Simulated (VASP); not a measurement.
**CdTe in VASP: one cell, several levels of theory**

CdTe (zincblende), under -0.6 % strain along [111] alone is computed at one geometry. Runs: PBE, r2SCAN. The results are then set beside those of the unnamed code for the same cell.

Code: VASP 6.6.1. PAW datasets, plane waves. The values are computed, spin-unpolarised, and not measurements.

### 1 The cell

The cell comes from an earlier relaxation with r2SCAN in another program, then strained, with the atoms relaxed again.

It is trigonal, R3m (No. 160); conventional cell a = 4.639 Å, c = 11.296 Å, 35.08 Å³ an atom. Near Cd stand 4 Te at 2.83–2.84 Å; near Te stand 4 Cd at 2.83–2.84 Å.

Structure file:

```cif
data_structure
_symmetry_space_group_name_H-M 'P 1'
_symmetry_Int_Tables_number 1
_cell_length_a 4.6206
_cell_length_b 4.6206
_cell_length_c 4.6206
_cell_angle_alpha 60.257
_cell_angle_beta 60.257
_cell_angle_gamma 60.257
_cell_volume 70.16
loop_
_atom_site_label
_atom_site_type_symbol
_atom_site_fract_x
_atom_site_fract_y
_atom_site_fract_z
_atom_site_occupancy
Cd1 Cd 0.99961 0.99961 0.99961 1
Te1 Te 0.25039 0.25039 0.25039 1
```

### 2 PBE at this geometry

INCAR

```
ENCUT = 520.000000
SIGMA = 0.020000
EDIFF = 1.00e-07
GGA = PE
PREC = Accurate
IBRION = -1
ISIF = 2
ISMEAR = -1
NBANDS = 16
NELM = 120
NSW = 0
LASPH = .TRUE.
LCHARG = .FALSE.
LWAVE = .FALSE.
LREAL = .FALSE.
```

KPOINTS

```
KPOINTS created by Atomic Simulation Environment
0
Gamma
6 6 6
0 0 0
```

KPOINTS_OPT

```
special points
6
Reciprocal
0.0000000000 0.0000000000 0.0000000000 1
-0.5000000000 -0.5000000000 0.0000000000 1
-0.3750000000 -0.3750000000 0.2500000000 1
-0.3750000000 0.0000000000 0.3750000000 1
0.0000000000 0.0000000000 0.5000000000 1
-0.5000000000 -0.2500000000 0.2500000000 1
```

POSCAR

```
Cd Te
 1.0000000000000000
    -0.0126824931000000    3.2672726240999999    3.2672726240999999
     3.2672726240999999   -0.0126824931000000    3.2672726240999999
     3.2672726240999999    3.2672726240999999   -0.0126824931000000
 Cd  Te
   1   1
Cartesian
 -0.0025547429213972 -0.0025547429213972 -0.0025547429213972
  1.6330204316963970  1.6330204316963970  1.6330204316963972
```

The run uses the recommended PBE PAW datasets (18 valence electrons a neutral cell).

Started as:

```bash
> mpirun -np 1 vasp_std
```

Printed to the terminal (iteration lines stand in OSZICAR):

```text
POSCAR found type information on POSCAR CdTe
 POSCAR found :  2 types and       2 ions
 LDA part: xc-table for (Slater+PW92), standard interpolation
 POSCAR, INCAR and KPOINTS ok, starting setup
 FFT: planning ... GRIDC
 FFT: planning ... GRID_SOFT
 FFT: planning ... GRID
 WAVECAR not read
 entering main loop
 Start KPOINTS_OPT (optional k-point list driver)
k-point batch [1-6\6]
```

OSZICAR:

```text
N       E                     dE             d eps       ncg     rms          rms(c)
DAV:   1     0.102235847101E+03    0.10224E+03   -0.81939E+03  1024   0.971E+02
DAV:   2    -0.134150165543E+01   -0.10358E+03   -0.98742E+02  1208   0.237E+02
DAV:   3    -0.499561607509E+01   -0.36541E+01   -0.36492E+01  1200   0.467E+01
DAV:   4    -0.502941249133E+01   -0.33796E-01   -0.33795E-01  1576   0.395E+00
DAV:   5    -0.502948918297E+01   -0.76692E-04   -0.76691E-04  1280   0.180E-01    0.526E+00
DAV:   6    -0.481054428779E+01    0.21894E+00   -0.37277E-01  1224   0.716E+00    0.435E+00
DAV:   7    -0.479504902193E+01    0.15495E-01   -0.10439E-01  1160   0.208E+00    0.169E+00
DAV:   8    -0.479601461715E+01   -0.96560E-03   -0.10447E-02  1152   0.115E+00    0.455E-01
DAV:   9    -0.479635154360E+01   -0.33693E-03   -0.95816E-04  1160   0.318E-01    0.103E-01
DAV:  10    -0.479641127262E+01   -0.59729E-04   -0.11114E-04  1336   0.100E-01    0.551E-02
DAV:  11    -0.479645190904E+01   -0.40636E-04   -0.80972E-05  1160   0.560E-02    0.375E-02
DAV:  12    -0.479645100683E+01    0.90221E-06   -0.31016E-06  1264   0.136E-02    0.229E-02
DAV:  13    -0.479645075639E+01    0.25044E-06   -0.69236E-07  1280   0.390E-03    0.126E-02
DAV:  14    -0.479645084141E+01   -0.85027E-07   -0.91048E-07  1152   0.538E-03
   1 F= -.47964508E+01 E0= -.47964508E+01  d E =-.572859E-09
       N       E                     dE             ncg
DAV:   1     0.118350207067E+04   -0.25578E+04      200
DAV:   2     0.612597353230E+03   -0.57090E+03      224
DAV:   3     0.591677918679E+03   -0.20919E+02      240
DAV:   4     0.591492157196E+03   -0.18576E+00      304
DAV:   5     0.591491745231E+03   -0.41196E-03      264
DAV:   6     0.591491736724E+03   -0.85069E-05      272
DAV:   7     0.591491736618E+03   -0.10635E-06      224
DAV:   8     0.591491736615E+03   -0.23318E-08      208
```

The lines after F= are the extra pass for the points of KPOINTS_OPT, at fixed density; their E is not a total energy.

From OUTCAR:

```text
k-points           NKPTS =     32   k-points in BZ     NKDIM =     32   number of bands    NBANDS=     16

   NELECT =      18.0000    total number of electrons

   dimension x,y,z NGX =    36 NGY =   36 NGZ =   36
   dimension x,y,z NGXF=    72 NGYF=   72 NGZF=   72

  energy-cutoff  :      520.00
  volume of cell :       70.16
      direct lattice vectors                 reciprocal lattice vectors
    -0.012682493  3.267272624  3.267272624    -0.152144672  0.152737549  0.152737549
     3.267272624 -0.012682493  3.267272624     0.152737549 -0.152144672  0.152737549
     3.267272624  3.267272624 -0.012682493     0.152737549  0.152737549 -0.152144672

 k-points in reciprocal lattice and weights: KPOINTS created by Atomic Simulation Env
   0.00000000  0.00000000  0.00000000       0.005
   0.16666667  0.00000000  0.00000000       0.028
   0.33333333  0.00000000 -0.00000000       0.028
   0.50000000  0.00000000  0.00000000       0.014
   0.16666667  0.16666667  0.00000000       0.028
   0.33333333  0.16666667 -0.00000000       0.056
   0.50000000  0.16666667 -0.00000000       0.056
  -0.33333333  0.16666667 -0.00000000       0.056
[... 24 more k-points ...]

 E-fermi :   2.4290

 k-point     1 :       0.0000    0.0000    0.0000
  band No.  band energies     occupation
      1      -8.9245      2.00000
      2      -6.1126      2.00000
      3      -6.1126      2.00000
      4      -6.1115      2.00000
      5      -5.8740      2.00000
      6      -5.8740      2.00000
      7       2.0684      2.00000
      8       2.0684      2.00000
      9       2.0970      2.00000
     10       2.7549      0.00000
     11       6.6809      0.00000
     12       6.6809      0.00000
     13       6.7314      0.00000
     14       9.4998      0.00000
     15      11.3802      0.00000
     16      11.3802      0.00000

 k-point     2 :       0.1667    0.0000    0.0000
  band No.  band energies     occupation
      1      -8.8320      2.00000
      2      -6.0955      2.00000
      3      -6.0948      2.00000
      4      -6.0322      2.00000
      5      -5.8752      2.00000
      6      -5.8749      2.00000
      7       0.3714      2.00000
      8       1.8556      2.00000
      9       1.8808      2.00000
     10       3.8654      0.00000
     11       6.7843      0.00000
     12       7.0092      0.00000
     13       7.0452      0.00000
     14      10.4831      0.00000
     15      10.5267      0.00000
     16      10.5587      0.00000

 k-point     3 :       0.3333    0.0000   -0.0000
  band No.  band energies     occupation
      1      -8.6475      2.00000
      2      -6.0658      2.00000
      3      -6.0658      2.00000
      4      -5.8719      2.00000
      5      -5.8709      2.00000
      6      -5.7711      2.00000
      7      -1.3898      2.00000
      8       1.4972      2.00000
      9       1.5212      2.00000
     10       3.9778      0.00000
     11       7.3044      0.00000
     12       7.3164      0.00000
     13       8.2567      0.00000
     14      10.1584      0.00000
     15      10.8932      0.00000
     16      10.9610      0.00000

 k-point     4 :       0.5000    0.0000    0.0000
  band No.  band energies     occupation
      1      -8.5574      2.00000
      2      -6.0545      2.00000
      3      -6.0542      2.00000
      4      -5.8666      2.00000
      5      -5.8652      2.00000
      6      -5.5476      2.00000
      7      -2.1808      2.00000
      8       1.3409      2.00000
      9       1.3643      2.00000
     10       3.8777      0.00000
     11       7.2805      0.00000
     12       7.2862      0.00000
     13       9.1347      0.00000
     14      10.6143      0.00000
     15      12.2616      0.00000
     16      12.3498      0.00000

 k-point     5 :       0.1667    0.1667    0.0000
  band No.  band energies     occupation
      1      -8.8011      2.00000
      2      -6.0781      2.00000
      3      -6.0777      2.00000
      4      -6.0311      2.00000
      5      -5.8810      2.00000
      6      -5.8670      2.00000
      7       0.3591      2.00000
      8       1.4976      2.00000
      9       1.5223      2.00000
     10       4.4719      0.00000
     11       5.8337      0.00000
     12       7.5950      0.00000
     13       7.6178      0.00000
     14       9.2758      0.00000
     15      11.2005      0.00000
     16      11.6193      0.00000

[... the tables of k-points 6 to 32 left out ...]

  Total        0.5960009      0.5960009      0.5960009      0.0316686      0.0316686      0.0316686
  in kB       13.6097459     13.6097459     13.6097459      0.7231560      0.7231560      0.7231560
  external PRESSURE =      13.6097459 kB  Pullay stress =       0.0000000 kB

 POSITION                                       TOTAL-FORCE (eV/Angst)
 -----------------------------------------------------------------------------------
      6.51931      6.51931      6.51931        -0.000330     -0.000330     -0.000330
      1.63302      1.63302      1.63302         0.000330      0.000330      0.000330
 -----------------------------------------------------------------------------------
    total drift:                                0.000104      0.000104      0.000104

  FREE ENERGIE OF THE ION-ELECTRON SYSTEM (eV)
  ---------------------------------------------------
  free  energy   TOTEN  =        -4.7964508414 eV

  energy  without entropy=       -4.7964508408  energy(sigma->0) =       -4.79645084
```

Hardware: 1 MPI rank of Intel Xeon Platinum 8488C, shared host.

The levels at the points of KPOINTS_OPT are read from vasprun.xml.

Levels at the named points, in eV from the top of band v (v: the last filled band by count, c: the next):

| point | v−1 | v | c | c+1 |
| --- | --- | --- | --- | --- |
| Γ | -0.03 | 0.00 | 0.66 | 4.58 |
| X | -1.80 | -1.77 | 2.63 | 2.68 |
| U | -2.43 | -1.49 | 2.87 | 4.49 |
| K | -2.45 | -1.46 | 2.91 | 4.43 |
| L | -0.76 | -0.73 | 1.78 | 5.18 |
| W | -2.23 | -2.09 | 4.13 | 4.67 |

Gap with PBE: 0.66 eV, direct (Γ). Pressure: 1.36 GPa; the forces vanish within 0.01 eV/Å.

### 3 Single point with r2SCAN

INCAR

```
ENCUT = 520.000000
SIGMA = 0.010000
EDIFF = 1.00e-07
ALGO = Normal
METAGGA = R2SCAN
PREC = Accurate
IBRION = -1
ISIF = 2
ISMEAR = 0
NBANDS = 16
NELM = 120
NSW = 0
LASPH = .TRUE.
LCHARG = .TRUE.
LELF = .TRUE.
LWAVE = .FALSE.
LREAL = .FALSE.
```

KPOINTS is that of step 2.

KPOINTS_OPT is that of step 2.

POSCAR is that of step 2.

Started as:

```bash
> mpirun -np 1 vasp_std
```

Printed to the terminal (iteration lines stand in OSZICAR):

```text
POSCAR found type information on POSCAR CdTe
 POSCAR found :  2 types and       2 ions
 -----------------------------------------------------------------------------
|                                                                             |
|                                                                             |
|     You enforced a specific xc type in the INCAR file but a different       |
|     I HOPE YOU KNOW WHAT YOU ARE DOING!                                     |
|                                                                             |
 -----------------------------------------------------------------------------

 LDA part: xc-table for (None), standard interpolation
 POSCAR, INCAR and KPOINTS ok, starting setup
 FFT: planning ... GRIDC
 FFT: planning ... GRID_SOFT
 FFT: planning ... GRID
 WAVECAR not read
 entering main loop
 Start KPOINTS_OPT (optional k-point list driver)
k-point batch [1-6\6]
```

OSZICAR:

```text
N       E                     dE             d eps       ncg     rms          rms(c)
DAV:   1     0.577695206668E+02    0.57770E+02   -0.83360E+03  1032   0.992E+02
DAV:   2    -0.474871916735E+02   -0.10526E+03   -0.10009E+03  1216   0.240E+02
DAV:   3    -0.511902713752E+02   -0.37031E+01   -0.36985E+01  1208   0.476E+01
DAV:   4    -0.512176323069E+02   -0.27361E-01   -0.27360E-01  1576   0.376E+00
DAV:   5    -0.512177048327E+02   -0.72526E-04   -0.72526E-04  1280   0.170E-01    0.517E+00
DAV:   6    -0.466562603322E+02    0.45614E+01   -0.28836E+00  1080   0.210E+01    0.664E+00
DAV:   7    -0.466265493529E+02    0.29711E-01   -0.11421E-01  1280   0.357E+00    0.440E+00
DAV:   8    -0.466374742573E+02   -0.10925E-01   -0.80756E-02  1232   0.293E+00    0.905E-01
DAV:   9    -0.466409406917E+02   -0.34664E-02   -0.68796E-03  1376   0.640E-01    0.348E-01
DAV:  10    -0.466406891370E+02    0.25155E-03   -0.19548E-03  1192   0.470E-01    0.616E-02
DAV:  11    -0.466406865177E+02    0.26193E-05   -0.10013E-04  1376   0.130E-01    0.423E-02
DAV:  12    -0.466407001727E+02   -0.13655E-04   -0.57509E-05  1184   0.936E-02    0.235E-02
DAV:  13    -0.466406958853E+02    0.42874E-05   -0.13881E-05  1296   0.459E-02    0.752E-03
DAV:  14    -0.466406960916E+02   -0.20630E-06   -0.34544E-07  1208   0.470E-03    0.558E-03
DAV:  15    -0.466406957668E+02    0.32480E-06   -0.15823E-07   928   0.528E-03    0.269E-03
DAV:  16    -0.466406958545E+02   -0.87632E-07   -0.51203E-08   648   0.224E-03
   1 F= -.46640696E+02 E0= -.46640696E+02  d E =-.442089E-19
       N       E                     dE             ncg
DAV:   1     0.115547954623E+04   -0.25858E+04      200
DAV:   2     0.565971016012E+03   -0.58951E+03      232
DAV:   3     0.544251070450E+03   -0.21720E+02      240
DAV:   4     0.544088521645E+03   -0.16255E+00      312
DAV:   5     0.544088179288E+03   -0.34236E-03      248
DAV:   6     0.544088171996E+03   -0.72926E-05      280
DAV:   7     0.544088171902E+03   -0.94190E-07      216
```

OUTCAR, selected sections:

```text
k-points           NKPTS =     32   k-points in BZ     NKDIM =     32   number of bands    NBANDS=     16

   NELECT =      18.0000    total number of electrons

   dimension x,y,z NGX =    36 NGY =   36 NGZ =   36
   dimension x,y,z NGXF=    72 NGYF=   72 NGZF=   72

  energy-cutoff  :      520.00
  volume of cell :       70.16
      direct lattice vectors                 reciprocal lattice vectors
    -0.012682493  3.267272624  3.267272624    -0.152144672  0.152737549  0.152737549
     3.267272624 -0.012682493  3.267272624     0.152737549 -0.152144672  0.152737549
     3.267272624  3.267272624 -0.012682493     0.152737549  0.152737549 -0.152144672

 k-points in reciprocal lattice and weights: KPOINTS created by Atomic Simulation Env
   0.00000000  0.00000000  0.00000000       0.005
   0.16666667  0.00000000  0.00000000       0.028
   0.33333333  0.00000000 -0.00000000       0.028
   0.50000000  0.00000000  0.00000000       0.014
   0.16666667  0.16666667  0.00000000       0.028
   0.33333333  0.16666667 -0.00000000       0.056
   0.50000000  0.16666667 -0.00000000       0.056
  -0.33333333  0.16666667 -0.00000000       0.056
[... 24 more k-points ...]

 E-fermi :   1.9068

 k-point     1 :       0.0000    0.0000    0.0000
  band No.  band energies     occupation
      1      -9.5214      2.00000
      2      -6.6361      2.00000
      3      -6.6361      2.00000
      4      -6.6351      2.00000
      5      -6.3749      2.00000
      6      -6.3749      2.00000
      7       1.8187      2.00000
      8       1.8187      2.00000
      9       1.8485      2.00000
     10       3.0004      0.00000
     11       6.8613      0.00000
     12       6.8613      0.00000
     13       6.9142      0.00000
     14       9.7035      0.00000
     15      11.6050      0.00000
     16      11.6050      0.00000

 k-point     2 :       0.1667    0.0000    0.0000
  band No.  band energies     occupation
      1      -9.4256      2.00000
      2      -6.6178      2.00000
      3      -6.6173      2.00000
      4      -6.5486      2.00000
      5      -6.3760      2.00000
      6      -6.3757      2.00000
      7       0.1796      2.00000
      8       1.6033      2.00000
      9       1.6294      2.00000
     10       4.0405      0.00000
     11       6.9353      0.00000
     12       7.1978      0.00000
     13       7.2353      0.00000
     14      10.7138      0.00000
     15      10.7208      0.00000
     16      10.7557      0.00000

 k-point     3 :       0.3333    0.0000   -0.0000
  band No.  band energies     occupation
      1      -9.2351      2.00000
      2      -6.5859      2.00000
      3      -6.5858      2.00000
      4      -6.3726      2.00000
      5      -6.3716      2.00000
      6      -6.2670      2.00000
      7      -1.6645      2.00000
      8       1.2372      2.00000
      9       1.2620      2.00000
     10       4.1484      0.00000
     11       7.4755      0.00000
     12       7.4875      0.00000
     13       8.4285      0.00000
     14      10.3377      0.00000
     15      11.1311      0.00000
     16      11.2020      0.00000

 k-point     4 :       0.5000    0.0000    0.0000
  band No.  band energies     occupation
      1      -9.1423      2.00000
      2      -6.5733      2.00000
      3      -6.5727      2.00000
      4      -6.3673      2.00000
      5      -6.3660      2.00000
      6      -6.0270      2.00000
      7      -2.4966      2.00000
      8       1.0765      2.00000
      9       1.1007      2.00000
     10       4.0399      0.00000
     11       7.4317      0.00000
     12       7.4374      0.00000
     13       9.2175      0.00000
     14      10.9329      0.00000
     15      12.5908      0.00000
     16      12.6819      0.00000

 k-point     5 :       0.1667    0.1667    0.0000
  band No.  band energies     occupation
      1      -9.3936      2.00000
      2      -6.5993      2.00000
      3      -6.5991      2.00000
      4      -6.5467      2.00000
      5      -6.3818      2.00000
      6      -6.3675      2.00000
      7       0.1905      2.00000
      8       1.2395      2.00000
      9       1.2650      2.00000
     10       4.6259      0.00000
     11       5.9574      0.00000
     12       7.8061      0.00000
     13       7.8300      0.00000
     14       9.4189      0.00000
     15      11.4752      0.00000
     16      11.8562      0.00000

[... the tables of k-points 6 to 32 left out ...]

  Total        0.1356737      0.1356737      0.1356737      0.0337746      0.0337746      0.0337746
  in kB        3.0981229      3.0981229      3.0981229      0.7712466      0.7712466      0.7712466
  external PRESSURE =       3.0981229 kB  Pullay stress =       0.0000000 kB

 POSITION                                       TOTAL-FORCE (eV/Angst)
 -----------------------------------------------------------------------------------
      6.51931      6.51931      6.51931        -0.000057     -0.000057     -0.000057
      1.63302      1.63302      1.63302         0.000057      0.000057      0.000057
 -----------------------------------------------------------------------------------
    total drift:                                0.000182      0.000182      0.000182

  FREE ENERGIE OF THE ION-ELECTRON SYSTEM (eV)
  ---------------------------------------------------
  free  energy   TOTEN  =       -46.6406958545 eV

  energy  without entropy=      -46.6406958545  energy(sigma->0) =      -46.64069585
```

Hardware: 1 MPI rank of Intel Xeon Platinum 8488C, shared host.

The levels at the points of KPOINTS_OPT are read from vasprun.xml.

Near the gap, in eV above the top of the last filled band v; c is the band after it:

```csv
point,v−1,v,c,c+1
Γ,-0.03,0.00,1.15,5.01
X,-1.84,-1.81,2.91,2.98
U,-2.50,-1.53,3.19,4.84
K,-2.51,-1.50,3.24,4.78
L,-0.77,-0.75,2.19,5.58
W,-2.29,-2.14,4.54,4.93
```

Gap with r2SCAN: 1.15 eV, direct (Γ). Pressure: 0.31 GPa; the forces vanish within 0.01 eV/Å.

The maps below are laid out on this run's own conventional cell (a, b, c = 4.639, 4.639, 11.296 Å).

Density in a lattice plane of the grid's cell (edges 4.64 and 11.30 Å, at 0.000 of the third edge), which holds Cd and Te.

Values in e/Å³, 12 rows by 6 columns:
```
 0.71  0.22  0.16  0.21  0.16  0.22
 0.03  0.03  0.06  0.10  0.06  0.03
 0.01  0.01  0.04  0.07  0.04  0.01
 0.01  0.03  0.13  0.25  0.13  0.03
 0.01  0.04  0.16  0.31  0.16  0.04
 0.01  0.02  0.06  0.11  0.06  0.02
 0.04  0.04  0.04  0.05  0.04  0.04
 0.47  0.33  0.13  0.12  0.13  0.33
-0.50  0.53  0.16  0.07  0.16  0.53
 0.55  0.32  0.06  0.02  0.06  0.32
 0.71  0.22  0.04  0.02  0.04  0.22
 9.96  1.51  0.13  0.11  0.13  1.51
```
Columns run along the first of these edges and rows up along the second, over one cell in 6 and 12 even steps from the bottom left corner. Atoms in the plane (fractional): Cd at (1.00, 1.00), Te at (1.00, 0.25).

ELF in the same plane.

Values, 12 rows by 6 columns:
```
0.29 0.17 0.61 0.75 0.61 0.17
0.06 0.08 0.37 0.53 0.37 0.08
0.00 0.02 0.08 0.12 0.08 0.02
0.01 0.08 0.29 0.30 0.29 0.08
0.01 0.12 0.61 0.75 0.61 0.12
0.01 0.03 0.38 0.58 0.38 0.03
0.29 0.13 0.08 0.12 0.08 0.13
0.83 0.82 0.29 0.17 0.29 0.82
0.42 0.83 0.61 0.12 0.61 0.83
0.87 0.81 0.37 0.02 0.37 0.81
0.22 0.17 0.08 0.04 0.08 0.17
0.08 0.25 0.29 0.59 0.29 0.25
```
Columns run along the first of these edges and rows up along the second, over one cell in 6 and 12 even steps from the bottom left corner. Atoms in the plane (fractional): Cd at (1.00, 1.00), Te at (1.00, 0.25).

Both are smooth fields of the valence electrons: close to the nuclei they are not physical.

Outside the cores ELF peaks at 0.88 in the shell around Te, 1.0 Å from Te.

### 4 Summary

```
 level  gap (eV)  pressure (GPa)  unnamed: gap (eV)  unnamed: pressure (GPa)
   PBE      0.66            1.36              0.66                    1.24
r2SCAN      1.15            0.31              1.16                    0.21
```

In words: The gap spans 0.66 eV (PBE) to 1.15 eV (r2SCAN). Spin-orbit coupling is left out, though the cell holds Te (Z = 52); in an element this heavy it can shift bands and gaps by tenths of an eV. The pressure is highest with PBE (1.4 GPa) and lowest with r2SCAN (0.3 GPa), which orders the cells that they would relax to. The two programs agree on the gap within 0.02 eV, far less than the spread between functionals. The two codes have different PAW datasets and cutoffs. VASP's cell holds 18 valence electrons and the unnamed code's 36.

Wall times with 2 atoms in the input: PBE single point, 47 s; r2SCAN single point, 2.2 min. They ran on one MPI rank of Intel Xeon Platinum 8488C. The times give a sense of scale, and aren't a controlled comparison. The machines were shared, so the times are rough.
